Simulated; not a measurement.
An input:

```yaml
crystal:
  lattice:
    - [2.5520789332, 0.0, 0.0]
    - [-1.2760394666, 2.2101651886, 0.0]
    - [0.0, 0.0, 8.3559679201]
  atoms:
    - { symbol: Ni, position: [1.0, 1.0, 0.0], spin: 0.68 }
    - { symbol: Ni, position: [1.0, 1.0, 0.5], spin: 0.68 }
    - { symbol: Ni, position: [0.3333333333, 0.6666666667, 0.25], spin: 0.691 }
    - { symbol: Ni, position: [0.6666666667, 0.3333333333, 0.75], spin: 0.691 }
hamiltonian:
  xc: pbe
  pseudopotentials:
    kind: paw
    paw:
      Ni: "pseudopotentials/Ni.paw"
basis:
  ecutwfc: 420
  fft_grid_basis: typed
kpoints:
  mp_grid: { grid: [19, 19, 5], shift: [0, 0, 0] }
magnetization:
  spin_polarized: true
scf:
  occupations: { method: fermi_dirac, width: 0.05 }
output:
  stress: true
```

and its output:

```
Engine: dft, x86_64-unknown-linux-gnu
Pseudopotentials: kind: paw
Pseudopotential: Ni, paw, valence charge 18, recommended cutoff 420 eV (normal) 
Functional definition: PBE
  parameter kappa = 0.804
  parameter beta = 0.06672455060314922
  exchange = pbe_x(kappa = kappa, mu = beta*pi^2/3)
  correlation = pbe_c(beta = beta)
Crystal: 4 atoms, lattice volume = 47.132 Å³
Basis set: ecut = 420 eV, 945 PW (Γ)
Bands: 45, of which v1, the nominal top of the filled ones, is band 36 counted from 1 (35 counted from 0)
Symmetry: 24 space group operations
Space group: P63/mmc (ITA 194), of the structure as read, at distance tolerance 3.6e-5 Å
Magnetic group: BNS 194.263 (UNI 1493), of the structure as read, at distance tolerance 3.6e-5 Å
k-points: 120 of 1805
Non-local potential: Ni, projectors of the file, l = 0: 3, l = 1: 2, l = 2: 3, l = 3: 1
PAW form: soft (Blöchl's): semilocal exchange-correlation on the pseudo side does not see the compensation charge
PAW one-centre angular grid: Ni, 590 points (default); XC on 64 Gauss nodes
Initial density: superposition of atomic densities (chi_scale 0.1, normalization cell)
Starting moments: Σ|m| = 2.742 μB on 4 of 4 sites
Initial wavefunctions: pseudopotential atomic-orbital guess
Functional: x = pbe(κ = 0.804, μ = 0.2195149727645171), c = pbe(β = 0.06672455060314922)
iter 1 solved again at ethr=1.59e-3 eV; its pass at ethr=3.10e-3 eV (dr2=1.14e0 eV) is discarded
SCF iter   1: F=—  HF=-23355.703369 eV  |F-HF|=—  |Δ(HF+E_count)|=         —  Δρ=7.75e-2 (↑2.07e-2 ↓7.75e-2)  dr2=1.14e0  dr2_m=9.79e-1  M=3.484 μB ∫|m|=3.691 μB  β_m=0.30  ethr=1.59e-3  ⟨swp⟩=1.5  Hψ=47370  notcnv=0
Mixer restart at iter 1: flushing history
spin=Collinear: Kerker preconditioning applied to the charge; magnetization (m = ρ↑ − ρ↓) channel mixes plain (no charge-response kernel on spin).
SCF iter   2: F=—  HF=-23355.766154 eV  |F-HF|=—  |Δ(HF+E_count)|=   6.28e-2  Δρ=3.34e-2 (↑3.34e-2 ↓1.88e-2)  dr2=7.03e-2  dr2_m=2.54e-1  M=3.177 μB ∫|m|=3.439 μB  β_m=0.35  ethr=1.59e-3  ⟨swp⟩=2.2  Hψ=16875  notcnv=0
SCF iter   3: F=—  HF=-23357.013365 eV  |F-HF|=—  |Δ(HF+E_count)|=    1.25e0  Δρ=2.29e-2 (↑2.29e-2 ↓7.15e-3)  dr2=1.24e-1  dr2_m=5.52e-2  M=3.022 μB ∫|m|=3.329 μB  β_m=0.60  ethr=9.77e-5  ⟨swp⟩=2.6  Hψ=20200  notcnv=0  defer=274
SCF iter   4: F=—  HF=-23358.526024 eV  |F-HF|=—  |Δ(HF+E_count)|=    1.51e0  Δρ=2.07e-2 (↑1.29e-2 ↓2.07e-2)  dr2=3.22e-1  dr2_m=9.08e-3  M=2.768 μB ∫|m|=3.147 μB  β_m=0.80  ethr=9.77e-5  ⟨swp⟩=3.2  Hψ=21061  notcnv=0  defer=289
SCF iter   5: F=—  HF=-23358.710552 eV  |F-HF|=—  |Δ(HF+E_count)|=   1.85e-1  Δρ=4.82e-3 (↑4.82e-3 ↓2.36e-3)  dr2=7.38e-3  dr2_m=1.28e-3  M=2.669 μB ∫|m|=3.078 μB  β_m=0.87  ethr=9.77e-5  ⟨swp⟩=2.9  Hψ=22453  notcnv=0  defer=456
SCF iter   6: F=—  HF=-23358.714173 eV  |F-HF|=—  |Δ(HF+E_count)|=   3.62e-3  Δρ=4.49e-3 (↑2.09e-3 ↓4.49e-3)  dr2=1.36e-2  dr2_m=7.58e-4  M=2.688 μB ∫|m|=3.093 μB  β_m=0.70  ethr=1.02e-5  ⟨swp⟩=2.0  Hψ=21983  notcnv=0  defer=474
SCF iter   7: F=—  HF=-23358.715775 eV  |F-HF|=—  |Δ(HF+E_count)|=   1.60e-3  Δρ=3.84e-3 (↑1.97e-3 ↓3.84e-3)  dr2=1.02e-2  dr2_m=4.49e-4  M=2.681 μB ∫|m|=3.089 μB  β_m=0.71  ethr=1.02e-5  ⟨swp⟩=2.7  Hψ=15069  notcnv=0  defer=474
SCF iter   8: F=—  HF=-23358.715520 eV  |F-HF|=—  |Δ(HF+E_count)|=   2.55e-4  Δρ=4.48e-4 (↑3.50e-4 ↓4.48e-4)  dr2=2.14e-4  dr2_m=1.44e-6  M=2.679 μB ∫|m|=3.089 μB  β_m=0.86  ethr=1.02e-5  ⟨swp⟩=2.0  Hψ=16210  notcnv=0  defer=474
SCF iter   9: F=—  HF=-23358.715490 eV  |F-HF|=—  |Δ(HF+E_count)|=   2.99e-5  Δρ=8.56e-5 (↑8.56e-5 ↓6.08e-5)  dr2=3.06e-6  dr2_m=1.56e-6  M=2.680 μB ∫|m|=3.089 μB  β_m=0.93  ethr=2.97e-7  ⟨swp⟩=2.1  Hψ=14608  notcnv=0  defer=474
SCF iter  10: F=—  HF=-23358.715490 eV  |F-HF|=—  |Δ(HF+E_count)|=   2.40e-7  Δρ=6.49e-5 (↑2.06e-5 ↓6.49e-5)  dr2=2.01e-6  dr2_m=2.76e-7  M=2.680 μB ∫|m|=3.090 μB  β_m=0.96  ethr=4.26e-9  ⟨swp⟩=2.0  Hψ=15381  notcnv=0  defer=474
SCF iter  11: F=—  HF=-23358.715490 eV  |F-HF|=—  |Δ(HF+E_count)|=   1.70e-7  Δρ=3.01e-5 (↑9.62e-6 ↓3.01e-5)  dr2=4.56e-7  dr2_m=5.60e-8  M=2.680 μB ∫|m|=3.090 μB  β_m=0.98  ethr=2.79e-9  ⟨swp⟩=2.1  Hψ=14152  notcnv=0  defer=474
SCF iter  12: F=—  HF=-23358.715490 eV  |F-HF|=—  |Δ(HF+E_count)|=   1.79e-8  Δρ=1.07e-5 (↑3.52e-6 ↓1.07e-5)  dr2=7.63e-8  dr2_m=6.28e-9  M=2.680 μB ∫|m|=3.090 μB  β_m=0.97  ethr=6.34e-10  ⟨swp⟩=2.2  Hψ=14333  notcnv=0  defer=474
SCF iter  13: F=-23358.715490 eV  HF=-23358.715490 eV  |F-HF|=3.97e-8  |Δ(HF+E_count)|=   1.96e-9  Δρ=9.15e-6 (↑3.22e-6 ↓9.15e-6)  dr2=4.71e-8  dr2_m=5.08e-9  M=2.680 μB ∫|m|=3.090 μB  ethr=1.06e-10  ⟨swp⟩=2.4  Hψ=33711  notcnv=0
SCF 1 converged in 13 iterations: F = -23358.715490 eV  dr2 = 4.71e-8
SCF converged after 13 iterations
Magnetization: 2.6804 μB (37.3402 up, 34.6598 down)
Absolute magnetization: 3.0930 μB (∫|ρ↑−ρ↓|, with the PAW one-centre terms)
Spin contamination: 0.0362 ħ² per cell (⟨S²⟩ above its minimum at these occupations)
Per-site moments (μB) at R_I (Å): [(0.7093125846721667, 1.0527325599415969), (0.7093125846721668, 1.0527325599415969), (0.7169007687793306, 1.0527325599415969), (0.7169007687793307, 1.0527325599415969)]
Free energy (F): -23358.715490 eV
Harris-Foulkes:  -23358.715490 eV  (|F-HF|=3.97e-8)
Internal energy: -23358.650379 eV  (E = F + TS)
E sigma→0 (E₀):  -23358.682934 eV
Entropy (-TS):   -0.065111 eV (-16.278 meV/atom)
Fermi energy:    16.453411 eV
--- Per-component energies (eV) ---
  E_band       = -1250.804958
  E_kinetic    = 1122.646468
  E_local      = -14272.249154  (includes V_loc(G=0)·N_el)
  E_nonlocal   = 2546.023259
  E_hartree    = 5946.200123
  E_xc         = -336.009529
  E_vxc        = -433.055056  (∫ρ·V_xc dr)
  E_paw        = -6521.969672  (= ΣΔE_a)
  E_vpaw       = -2106.595327  (= ΣTr[D̂ρ^β])
  E_aug_tail   = 0.001845  (compensation charges beyond the density's cutoff)
  E_ewald      = -11843.293718
  E_smearing   = -0.065111  (= −TS)
  E_closure    = -0.000000  (closes the sum)
  Σ components = -23358.715490   (vs F -23358.715490, Δ=0.00e0)
--- Stress (GPa, compression-positive) ---
      -12.665974      -0.000000       0.000000
        0.000000     -12.665974       0.000000
        0.000000       0.000000     -12.373559
  P = ⅓ Tr σ = -12.5685 GPa (-125.685 kbar)
```

The PBE equation of state behind this (4 atoms in its input) took 54 s (wall time) on one thread (processor not recorded). The program was a development build.
